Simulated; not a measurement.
A relaxation of cell and atoms of HfGe₃O₈ on the sites of tetragonal HfO2 (relaxed group Pmm2) with a PAW code, at the level PBE. The starting cell was estimated from covalent radii.

```yaml
crystal:
  lattice:
    - [3.15774216, 0.0, 0.0]
    - [0.0, 6.31548431, 0.0]
    - [0.0, 0.0, 4.59002682]
  atoms:
    - { symbol: Ge, position: [0.5, 0.25, 0.5] }
    - { symbol: Hf, position: [0.0, 0.0, 0.0] }
    - { symbol: O, position: [0.5, 0.0, 0.30279212] }
    - { symbol: O, position: [0.0, 0.25, 0.19720788] }
    - { symbol: O, position: [0.0, 0.25, 0.69720788] }
    - { symbol: O, position: [0.5, 0.0, 0.80279212] }
    - { symbol: Ge, position: [0.5, 0.75, 0.5] }
    - { symbol: Ge, position: [0.0, 0.5, 0.0] }
    - { symbol: O, position: [0.5, 0.5, 0.30279212] }
    - { symbol: O, position: [0.0, 0.75, 0.19720788] }
    - { symbol: O, position: [0.0, 0.75, 0.69720788] }
    - { symbol: O, position: [0.5, 0.5, 0.80279212] }
kpoints:
  mp_grid: { grid: [8, 4, 6] }
hamiltonian:
  xc: pbe
scf:
  occupations: { method: fermi_dirac, width: 0.02 }
relax:
  f_tol: 0.005
  cell: {}
```

Of the 51 recorded frames of the trajectory, 13 are shown, each with fractional positions and then forces in eV/Å along x, y and z. The last, and any step after a large change of cell, is solved on a basis re-selected at its cell; pressure is positive in compression.

Step 1: energy 0.0 meV/atom from step 1, largest force component 5.827 eV/Å, pressure +106.67 GPa; a = 3.158 Å, b = 6.315 Å, c = 4.590 Å, α = 90.00°, β = 90.00°, γ = 90.00°
```
Ge 0.5000 0.2500 0.5000     0.000   0.559  -0.062
Hf 0.0000 0.0000 0.0000     0.000   0.000  -0.571
O  0.5000 0.0000 0.3028     0.000   0.000   3.333
O  0.0000 0.2500 0.1972     0.000   5.827   1.460
O  0.0000 0.2500 0.6972     0.000   1.159  -2.220
O  0.5000 0.0000 0.8028     0.000   0.000  -4.426
Ge 0.5000 0.7500 0.5000     0.000  -0.559  -0.062
Ge 0.0000 0.5000 0.0000     0.000   0.000   0.737
O  0.5000 0.5000 0.3028     0.000   0.000   1.278
O  0.0000 0.7500 0.1972     0.000  -5.827   1.460
O  0.0000 0.7500 0.6972     0.000  -1.159  -2.220
O  0.5000 0.5000 0.8028     0.000   0.000   1.293
```

Step 2: energy -502.7 meV/atom from step 1, largest force component 1.611 eV/Å, pressure +42.93 GPa; a = 3.266 Å, b = 6.541 Å, c = 4.814 Å, α = 90.00°, β = 90.00°, γ = 90.00°
```
Ge 0.5000 0.2528 0.4999     0.000   0.666  -0.083
Hf 0.0000 0.0000 0.0001     0.000   0.000  -0.001
O  0.5000 0.0000 0.3175     0.000   0.000   0.440
O  0.0000 0.2597 0.1973     0.000   1.611  -0.642
O  0.0000 0.2543 0.6869     0.000   0.153  -0.822
O  0.5000 0.0000 0.7930     0.000   0.000  -0.614
Ge 0.5000 0.7472 0.4999     0.000  -0.666  -0.083
Ge 0.0000 0.5000 0.0002     0.000   0.000   0.397
O  0.5000 0.5000 0.3095     0.000   0.000   1.595
O  0.0000 0.7403 0.1973     0.000  -1.611  -0.642
O  0.0000 0.7457 0.6869     0.000  -0.153  -0.822
O  0.5000 0.5000 0.8114     0.000   0.000   1.277
```

Step 3: energy -670.8 meV/atom from step 1, largest force component 1.315 eV/Å, pressure +11.44 GPa; a = 3.338 Å, b = 6.685 Å, c = 5.041 Å, α = 90.00°, β = 90.00°, γ = 90.00°
```
Ge 0.5000 0.2534 0.4998     0.000   0.347   0.060
Hf 0.0000 0.0000 0.9980     0.000   0.000  -0.183
O  0.5000 0.0000 0.3182     0.000   0.000   0.383
O  0.0000 0.2631 0.1877     0.000   0.750  -0.707
O  0.0000 0.2535 0.6795     0.000  -0.022  -0.810
O  0.5000 0.0000 0.7937     0.000   0.000   0.161
Ge 0.5000 0.7466 0.4998     0.000  -0.347   0.060
Ge 0.0000 0.5000 0.0032     0.000   0.000   0.181
O  0.5000 0.5000 0.3264     0.000   0.000   1.315
O  0.0000 0.7369 0.1877     0.000  -0.750  -0.707
O  0.0000 0.7465 0.6795     0.000   0.022  -0.810
O  0.5000 0.5000 0.8263     0.000   0.000   1.057
```

Step 4: energy -723.3 meV/atom from step 1, largest force component 0.395 eV/Å, pressure +4.33 GPa; a = 3.327 Å, b = 6.656 Å, c = 5.271 Å, α = 90.00°, β = 90.00°, γ = 90.00°
```
Ge 0.5000 0.2525 0.5012     0.000   0.160  -0.003
Hf 0.0000 0.0000 0.9929     0.000   0.000   0.290
O  0.5000 0.0000 0.3284     0.000   0.000  -0.264
O  0.0000 0.2678 0.1728     0.000  -0.292  -0.329
O  0.0000 0.2526 0.6621     0.000  -0.196  -0.096
O  0.5000 0.0000 0.7971     0.000   0.000   0.303
Ge 0.5000 0.7475 0.5012     0.000  -0.160  -0.003
Ge 0.0000 0.5000 0.0049     0.000   0.000  -0.098
O  0.5000 0.5000 0.3548     0.000   0.000   0.395
O  0.0000 0.7322 0.1728     0.000   0.292  -0.329
O  0.0000 0.7474 0.6621     0.000   0.196  -0.096
O  0.5000 0.5000 0.8496     0.000   0.000   0.229
```

Step 5: energy -725.9 meV/atom from step 1, largest force component 0.402 eV/Å, pressure -1.55 GPa; a = 3.373 Å, b = 6.726 Å, c = 5.297 Å, α = 90.00°, β = 90.00°, γ = 90.00°
```
Ge 0.5000 0.2514 0.5010     0.000  -0.148   0.044
Hf 0.0000 0.0000 0.9968     0.000   0.000  -0.027
O  0.5000 0.0000 0.3248     0.000   0.000   0.196
O  0.0000 0.2686 0.1654     0.000   0.127   0.029
O  0.0000 0.2385 0.6546     0.000   0.211   0.061
O  0.5000 0.0000 0.8122     0.000   0.000  -0.402
Ge 0.5000 0.7486 0.5010     0.000   0.148   0.044
Ge 0.0000 0.5000 0.0036     0.000   0.000   0.126
O  0.5000 0.5000 0.3661     0.000   0.000   0.013
O  0.0000 0.7314 0.1654     0.000  -0.127   0.029
O  0.0000 0.7615 0.6546     0.000  -0.211   0.061
O  0.5000 0.5000 0.8545     0.000   0.000  -0.175
```

Step 6: energy -728.7 meV/atom from step 1, largest force component 0.054 eV/Å, pressure -0.14 GPa; a = 3.358 Å, b = 6.692 Å, c = 5.305 Å, α = 90.00°, β = 90.00°, γ = 90.00°
```
Ge 0.5000 0.2513 0.5020     0.000   0.017   0.054
Hf 0.0000 0.0000 0.9944     0.000   0.000  -0.004
O  0.5000 0.0000 0.3262     0.000   0.000   0.001
O  0.0000 0.2680 0.1666     0.000  -0.034  -0.014
O  0.0000 0.2452 0.6572     0.000  -0.011   0.005
O  0.5000 0.0000 0.8043     0.000   0.000  -0.013
Ge 0.5000 0.7487 0.5020     0.000  -0.017   0.054
Ge 0.0000 0.5000 0.0043     0.000   0.000  -0.048
O  0.5000 0.5000 0.3652     0.000   0.000  -0.017
O  0.0000 0.7320 0.1666     0.000   0.034  -0.014
O  0.0000 0.7548 0.6572     0.000   0.011   0.005
O  0.5000 0.5000 0.8541     0.000   0.000  -0.009
```

Step 45: energy -841.0 meV/atom from step 1, largest force component 0.002 eV/Å, pressure 0.00 GPa; a = 3.702 Å, b = 6.082 Å, c = 6.261 Å, α = 90.00°, β = 90.00°, γ = 90.00°
```
Ge 0.5000 0.2533 0.5632     0.000  -0.001   0.001
Hf 0.0000 0.0000 0.9500     0.000   0.000  -0.001
O  0.5000 0.0000 0.4026     0.000   0.000   0.000
O  0.0000 0.2748 0.1071     0.000   0.000   0.000
O  0.0000 0.2570 0.6680     0.000   0.001   0.000
O  0.5000 0.0000 0.8147     0.000   0.000   0.001
Ge 0.5000 0.7467 0.5632     0.000   0.001   0.001
Ge 0.0000 0.5000 0.9276     0.000   0.000  -0.002
O  0.5000 0.5000 0.4040     0.000   0.000   0.000
O  0.0000 0.7252 0.1071     0.000   0.000   0.000
O  0.0000 0.7430 0.6680     0.000  -0.001   0.000
O  0.5000 0.5000 0.8243     0.000   0.000   0.000
```

Step 46: energy -841.8 meV/atom from step 1, largest force component 0.002 eV/Å, pressure +0.03 GPa; a = 3.702 Å, b = 6.082 Å, c = 6.261 Å, α = 90.00°, β = 90.00°, γ = 90.00°
```
Ge 0.5000 0.2533 0.5632     0.000  -0.001   0.001
Hf 0.0000 0.0000 0.9500     0.000   0.000  -0.001
O  0.5000 0.0000 0.4026     0.000   0.000   0.001
O  0.0000 0.2748 0.1071     0.000   0.000  -0.001
O  0.0000 0.2570 0.6680     0.000   0.001   0.001
O  0.5000 0.0000 0.8147     0.000   0.000   0.000
Ge 0.5000 0.7467 0.5632     0.000   0.001   0.001
Ge 0.0000 0.5000 0.9276     0.000   0.000  -0.002
O  0.5000 0.5000 0.4040     0.000   0.000   0.001
O  0.0000 0.7252 0.1071     0.000   0.000  -0.001
O  0.0000 0.7430 0.6680     0.000  -0.001   0.001
O  0.5000 0.5000 0.8243     0.000   0.000  -0.001
```

Step 47: energy -841.5 meV/atom from step 1, largest force component 0.011 eV/Å, pressure +0.04 GPa; a = 3.704 Å, b = 6.075 Å, c = 6.305 Å, α = 90.00°, β = 90.00°, γ = 90.00°
```
Ge 0.5000 0.2533 0.5645     0.000   0.004   0.004
Hf 0.0000 0.0000 0.9483     0.000   0.000   0.011
O  0.5000 0.0000 0.4052     0.000   0.000  -0.006
O  0.0000 0.2747 0.1049     0.000  -0.003   0.001
O  0.0000 0.2571 0.6685     0.000   0.001  -0.002
O  0.5000 0.0000 0.8145     0.000   0.000  -0.005
Ge 0.5000 0.7467 0.5645     0.000  -0.004   0.004
Ge 0.0000 0.5000 0.9265     0.000   0.000  -0.005
O  0.5000 0.5000 0.4060     0.000   0.000  -0.002
O  0.0000 0.7253 0.1049     0.000   0.003   0.001
O  0.0000 0.7429 0.6685     0.000  -0.001  -0.002
O  0.5000 0.5000 0.8237     0.000   0.000   0.001
```

Step 48: energy -841.5 meV/atom from step 1, largest force component 0.003 eV/Å, pressure -0.02 GPa; a = 3.704 Å, b = 6.076 Å, c = 6.312 Å, α = 90.00°, β = 90.00°, γ = 90.00°
```
Ge 0.5000 0.2533 0.5647     0.000  -0.001  -0.002
Hf 0.0000 0.0000 0.9481     0.000   0.000   0.001
O  0.5000 0.0000 0.4055     0.000   0.000   0.003
O  0.0000 0.2747 0.1046     0.000   0.002  -0.001
O  0.0000 0.2572 0.6686     0.000   0.001  -0.001
O  0.5000 0.0000 0.8144     0.000   0.000  -0.002
Ge 0.5000 0.7467 0.5647     0.000   0.001  -0.002
Ge 0.0000 0.5000 0.9262     0.000   0.000   0.002
O  0.5000 0.5000 0.4063     0.000   0.000   0.000
O  0.0000 0.7253 0.1046     0.000  -0.002  -0.001
O  0.0000 0.7428 0.6686     0.000  -0.001  -0.001
O  0.5000 0.5000 0.8236     0.000   0.000   0.002
```

Step 49: energy -841.9 meV/atom from step 1, largest force component 0.003 eV/Å, pressure -0.01 GPa; a = 3.704 Å, b = 6.076 Å, c = 6.312 Å, α = 90.00°, β = 90.00°, γ = 90.00°
```
Ge 0.5000 0.2533 0.5647     0.000  -0.001  -0.001
Hf 0.0000 0.0000 0.9481     0.000   0.000   0.000
O  0.5000 0.0000 0.4055     0.000   0.000   0.003
O  0.0000 0.2747 0.1046     0.000   0.002  -0.001
O  0.0000 0.2572 0.6686     0.000   0.001   0.000
O  0.5000 0.0000 0.8144     0.000   0.000  -0.002
Ge 0.5000 0.7467 0.5647     0.000   0.001  -0.001
Ge 0.0000 0.5000 0.9262     0.000   0.000   0.002
O  0.5000 0.5000 0.4063     0.000   0.000   0.000
O  0.0000 0.7253 0.1046     0.000  -0.002  -0.001
O  0.0000 0.7428 0.6686     0.000  -0.001   0.000
O  0.5000 0.5000 0.8236     0.000   0.000   0.002
```

Step 50: energy -841.7 meV/atom from step 1, largest force component 0.004 eV/Å, pressure +0.01 GPa; a = 3.704 Å, b = 6.072 Å, c = 6.337 Å, α = 90.00°, β = 90.00°, γ = 90.00°
```
Ge 0.5000 0.2533 0.5654     0.000  -0.001  -0.001
Hf 0.0000 0.0000 0.9473     0.000   0.000   0.000
O  0.5000 0.0000 0.4069     0.000   0.000   0.000
O  0.0000 0.2747 0.1034     0.000  -0.004   0.000
O  0.0000 0.2573 0.6689     0.000  -0.001   0.000
O  0.5000 0.0000 0.8142     0.000   0.000   0.001
Ge 0.5000 0.7467 0.5654     0.000   0.001  -0.001
Ge 0.0000 0.5000 0.9256     0.000   0.000  -0.003
O  0.5000 0.5000 0.4074     0.000   0.000   0.003
O  0.0000 0.7253 0.1034     0.000   0.004   0.000
O  0.0000 0.7427 0.6689     0.000   0.001   0.000
O  0.5000 0.5000 0.8234     0.000   0.000   0.000
```

Step 51: energy -841.9 meV/atom from step 1, largest force component 0.004 eV/Å, pressure +0.02 GPa; a = 3.704 Å, b = 6.072 Å, c = 6.337 Å, α = 90.00°, β = 90.00°, γ = 90.00°
```
Ge 0.5000 0.2533 0.5654     0.000  -0.001  -0.001
Hf 0.0000 0.0000 0.9473     0.000   0.000   0.000
O  0.5000 0.0000 0.4069     0.000   0.000   0.000
O  0.0000 0.2747 0.1034     0.000  -0.004   0.000
O  0.0000 0.2573 0.6689     0.000  -0.001   0.001
O  0.5000 0.0000 0.8142     0.000   0.000   0.001
Ge 0.5000 0.7467 0.5654     0.000   0.001  -0.001
Ge 0.0000 0.5000 0.9256     0.000   0.000  -0.003
O  0.5000 0.5000 0.4074     0.000   0.000   0.003
O  0.0000 0.7253 0.1034     0.000   0.004   0.000
O  0.0000 0.7427 0.6689     0.000   0.001   0.001
O  0.5000 0.5000 0.8234     0.000   0.000   0.000
```

In 44 steps the volume changed by +55.7 %; between the first SCF and the last, each on a basis chosen for its cell, the energy fell by 842 meV an atom. Final cell: it is orthorhombic, Pmm2 (No. 25); conventional cell a = 3.704 Å, b = 6.072 Å, c = 6.337 Å, 11.88 Å³ an atom. Around Ge lie 6 O at 1.80–2.22 Å; around Hf lie 6 O at 1.94–2.36 Å; around O lie 2 Ge at 1.84 Å; around O lie 1 Ge at 1.77 Å and 1 Hf at 1.94 Å; around O lie 3 Ge at 1.96–2.19 Å and 1 Hf at 2.36 Å; around O lie 2 Hf at 2.04 Å and 2 Ge at 2.20 Å; around Ge lie 6 O at 1.77–2.19 Å; around O lie 2 Ge at 1.80 Å (further sites aren't listed).

It took 91 s on 1 × NVIDIA H100 80GB HBM3 with 2 threads of AMD EPYC 7R13 Processor (Zen 3), on a shared host, load about 0.8 per core; peak host memory 1.3 GiB.

The cell comes from a prototype generator: it can be a known phase or a hypothetical one. Spin polarisation is off.
